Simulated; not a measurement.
**Polymorphs of GeIrPt6**

Method: DFT PBE, scalar-relativistic, plane waves, PAW. Settings: cutoff 420 eV, Γ-centred meshes spaced at most about 0.3 Å⁻¹, and about 0.25 Å⁻¹ or finer for metals (2π included), Gaussian smearing. Cells run with spin keep no moment; the others have no spin polarisation.

Formation energies are uncorrected and refer to the elements' standard structures at the same level.

Temperature and zero-point effects are left out. The comparison covers the computed candidates alone. Spin–orbit coupling, which can matter for Ir and Pt, is left out.

Invented guesses were relaxed alike, and ends that match in structure were merged. ΔE counts from the first row. Coordination counts Ir or Pt atoms around Ge (for each partner element, those within 1.25 times its shortest distance or 1.15 times the sum of covalent radii, where it is the nearest in units of that sum or under 1.3).

```
#                         reached from  type and space group  atoms  Å³/atom  coordination  ΔE (meV/atom)  gap on mesh (eV)
1  a cell proposed by chemical analogy       Fm-3m (No. 225)      8     15.5         Ge 12              0              0.00
2                TiAl6Mo type (P4/mmm)      P4/mmm (No. 123)      8     15.5         Ge 12             63              0.00
3                  PrYAl6 type (P-6m2)       P-6m2 (No. 187)      8     15.6         Ge 12             73              0.00
4  a cell proposed by chemical analogy      P4/mmm (No. 123)      8     15.5         Ge 12             90              0.00
```

The lowest: Space group Fm-3m (No. 225), cubic, a = 7.911 Å. Ge has 12 Pt at 2.80 Å; Ir is surrounded by 12 Pt at 2.80 Å; Pt is surrounded by 2 Ge at 2.80 Å, 2 Ir at 2.80 Å and 8 Pt at 2.80 Å. Its energy over the elements is −0.09 eV/atom. It lies below the elements, which doesn't yet make it stable against other compounds or structures. An observed structure of this formula, if there is one, may be missing.

```cif
data_structure
_symmetry_space_group_name_H-M 'P 1'
_symmetry_Int_Tables_number 1
_cell_length_a 5.5940
_cell_length_b 5.5940
_cell_length_c 5.5940
_cell_angle_alpha 60.000
_cell_angle_beta 60.000
_cell_angle_gamma 60.000
_cell_volume 123.78
loop_
_atom_site_label
_atom_site_type_symbol
_atom_site_fract_x
_atom_site_fract_y
_atom_site_fract_z
_atom_site_occupancy
Ge1 Ge 0.00000 0.00000 0.00000 1
Ir1 Ir 0.50000 0.50000 0.50000 1
Pt1 Pt 0.50000 0.00000 0.00000 1
Pt2 Pt 0.00000 0.50000 0.00000 1
Pt3 Pt 0.00000 0.00000 0.50000 1
Pt4 Pt 0.50000 0.50000 0.00000 1
Pt5 Pt 0.00000 0.50000 0.50000 1
Pt6 Pt 0.50000 0.00000 0.50000 1
```

The second: Space group P4/mmm (No. 123), tetragonal, a = 3.932 Å, c = 8.001 Å. Ge is surrounded by 12 Pt at 2.78–2.81 Å; Ir is surrounded by 12 Pt at 2.78–2.80 Å; Pt on a site of symmetry 4/mmm has 4 Ir at 2.78 Å and 8 Pt at 2.80 Å; around Pt on a second site of symmetry 4/mmm lie 4 Ge at 2.78 Å and 8 Pt at 2.81 Å; 1 more site not described. Counting Ir or Pt atoms around Ge, the first and the second both have Ge 12. Cells relaxed within their symmetry can be saddle points.

```cif
data_structure
_symmetry_space_group_name_H-M 'P 1'
_symmetry_Int_Tables_number 1
_cell_length_a 3.9321
_cell_length_b 3.9321
_cell_length_c 8.0009
_cell_angle_alpha 90.000
_cell_angle_beta 90.000
_cell_angle_gamma 90.000
_cell_volume 123.71
loop_
_atom_site_label
_atom_site_type_symbol
_atom_site_fract_x
_atom_site_fract_y
_atom_site_fract_z
_atom_site_occupancy
Ge1 Ge 0.50000 0.50000 0.50000 1
Ir1 Ir 0.00000 0.00000 0.00000 1
Pt1 Pt 0.50000 0.50000 0.00000 1
Pt2 Pt 0.00000 0.00000 0.50000 1
Pt3 Pt 0.00000 0.50000 0.24985 1
Pt4 Pt 0.50000 0.00000 0.75015 1
Pt5 Pt 0.50000 0.00000 0.24985 1
Pt6 Pt 0.00000 0.50000 0.75015 1
```

Some types were kept out of the candidates beforehand, so the set may lack a known form.
